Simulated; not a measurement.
An input:

```yaml
crystal:
  lattice:
    - [3.6791501513, 0.0, 0.0]
    - [-1.8395750756, 3.1862374953, 0.0]
    - [0.0, 0.0, 5.7661925806]
  atoms:
    - { symbol: Lu, position: [0.3333333333, 0.6666666667, 0.25] }
    - { symbol: Lu, position: [0.6666666667, 0.3333333333, 0.75] }
hamiltonian:
  xc: revpbe
  pseudopotentials:
    kind: paw
    paw:
      Lu: "pseudopotentials/Lu.paw"
basis:
  ecutwfc: 420
  fft_grid_basis: typed
kpoints:
  mp_grid: { grid: [17, 17, 10], shift: [0, 0, 0] }
magnetization:
  spin_polarized: false
scf:
  occupations: { method: fermi_dirac, width: 0.1 }
output:
  stress: true
```

and its output:

```
band count auto-derived: 31 (N_el = 50.0; filled up to band 25; 30 by the electrons, moments and atoms)
Engine: dft, x86_64-unknown-linux-gnu
Pseudopotentials: kind: paw
Pseudopotential: Lu, paw, valence charge 25, recommended cutoff 420 eV (normal) 
Functional definition: revPBE
  parameter kappa = 1.245
  parameter beta = 0.06672455060314922
  exchange = pbe_x(kappa = kappa, mu = beta*pi^2/3)
  correlation = pbe_c(beta = beta)
Crystal: 2 atoms, lattice volume = 67.595 Å³
Basis set: ecut = 420 eV, 1339 PW (Γ)
Bands: 31, of which v1, the nominal top of the filled ones, is band 25 counted from 1 (24 counted from 0)
Symmetry: 24 space group operations
Space group: P63/mmc (ITA 194), of the structure as read, at distance tolerance 4.1e-5 Å
k-points: 198 of 2890
Non-local potential: Lu, projectors of the file, l = 0: 3, l = 1: 2, l = 2: 2, l = 3: 3
PAW form: soft (Blöchl's): semilocal exchange-correlation on the pseudo side does not see the compensation charge
PAW frozen core: Lu, regenerated for the run's functional, and the local potential with it (the file was generated under x = pbe(κ = 0.804, μ = 0.2195149727645171), c = pbe(β = 0.06672455060314922))
PAW one-centre angular grid: Lu, 590 points (default); XC on 64 Gauss nodes
Initial density: superposition of atomic densities (neutral atoms: chi_scale 0, normalization atom), corrected by the library's trained network
Initial wavefunctions: pseudopotential atomic-orbital guess
Functional: x = revpbe(κ = 1.245, μ = 0.2195149727645171), c = pbe(β = 0.06672455060314922)
SCF iter   1: F=—  HF=-29482.349181 eV  |F-HF|=—  |Δ(HF+E_count)|=         —  Δρ=2.50e-3  dr2=3.26e-3  ethr=1.77e-3  ⟨swp⟩=5.3  Hψ=25929  notcnv=0
SCF iter   2: F=—  HF=-29482.345845 eV  |F-HF|=—  |Δ(HF+E_count)|=   3.34e-3  Δρ=2.07e-3  dr2=2.29e-3  ethr=6.52e-6  ⟨swp⟩=3.5  Hψ=19963  notcnv=0
SCF iter   3: F=—  HF=-29482.342714 eV  |F-HF|=—  |Δ(HF+E_count)|=   3.13e-3  Δρ=1.41e-3  dr2=1.26e-3  ethr=4.59e-6  ⟨swp⟩=3.2  Hψ=13440  notcnv=0
SCF iter   4: F=—  HF=-29482.342825 eV  |F-HF|=—  |Δ(HF+E_count)|=   1.10e-4  Δρ=8.37e-4  dr2=4.58e-4  ethr=2.51e-6  ⟨swp⟩=2.9  Hψ=14550  notcnv=0
SCF iter   5: F=—  HF=-29482.343022 eV  |F-HF|=—  |Δ(HF+E_count)|=   1.97e-4  Δρ=1.52e-4  dr2=1.26e-5  ethr=9.17e-7  ⟨swp⟩=2.0  Hψ=9714  notcnv=0
SCF iter   6: F=—  HF=-29482.342923 eV  |F-HF|=—  |Δ(HF+E_count)|=   9.86e-5  Δρ=6.24e-5  dr2=1.17e-6  ethr=2.51e-8  ⟨swp⟩=3.0  Hψ=15436  notcnv=0
SCF iter   7: F=—  HF=-29482.342878 eV  |F-HF|=—  |Δ(HF+E_count)|=   4.47e-5  Δρ=1.92e-5  dr2=1.50e-7  ethr=2.34e-9  ⟨swp⟩=4.0  Hψ=18494  notcnv=0
SCF iter   8: F=—  HF=-29482.342876 eV  |F-HF|=—  |Δ(HF+E_count)|=   2.27e-6  Δρ=3.73e-6  dr2=7.86e-9  ethr=2.00e-10  ⟨swp⟩=8.0  Hψ=38462  notcnv=0
SCF iter   9: F=-29482.342876 eV  HF=-29482.342876 eV  |F-HF|=2.33e-8  |Δ(HF+E_count)|=   4.46e-8  Δρ=1.04e-6  dr2=7.16e-10  ethr=1.57e-11  ⟨swp⟩=6.2  Hψ=29811  notcnv=0
SCF 1 converged in 9 iterations: F = -29482.342876 eV  dr2 = 7.16e-10
SCF converged after 9 iterations
Free energy (F): -29482.342876 eV
Harris-Foulkes:  -29482.342876 eV  (|F-HF|=2.33e-8)
Internal energy: -29482.218131 eV  (E = F + TS)
E sigma→0 (E₀):  -29482.280504 eV
Entropy (-TS):   -0.124745 eV (-62.372 meV/atom)
Fermi energy:    11.640690 eV
--- Per-component energies (eV) ---
  E_band       = -127.449591
  E_kinetic    = 828.646954
  E_local      = -14148.718856  (includes V_loc(G=0)·N_el)
  E_nonlocal   = 1151.889932
  E_hartree    = 5922.418948
  E_xc         = -433.469732
  E_vxc        = -511.641578  (∫ρ·V_xc dr)
  E_paw        = -14765.274532  (= ΣΔE_a)
  E_vpaw       = 707.533731  (= ΣTr[D̂ρ^β])
  E_aug_tail   = 0.000072  (compensation charges beyond the density's cutoff)
  E_ewald      = -8037.481065
  E_core_change = -0.229853  (= ΣΔE_core)
  E_smearing   = -0.124745  (= −TS)
  E_closure    = 0.000000  (closes the sum)
  Σ components = -29482.342876   (vs F -29482.342876, Δ=0.00e0)
--- Stress (GPa, compression-positive) ---
       -4.118162      -0.000000       0.000000
       -0.000000      -4.118162       0.000000
        0.000000       0.000000      -3.828997
  P = ⅓ Tr σ = -4.0218 GPa (-40.218 kbar)
```

Cost: the revPBE equation of state behind this (2 atoms in its input) needed 6.7 s of wall time on 4 threads (processor not recorded). The program was a development build.
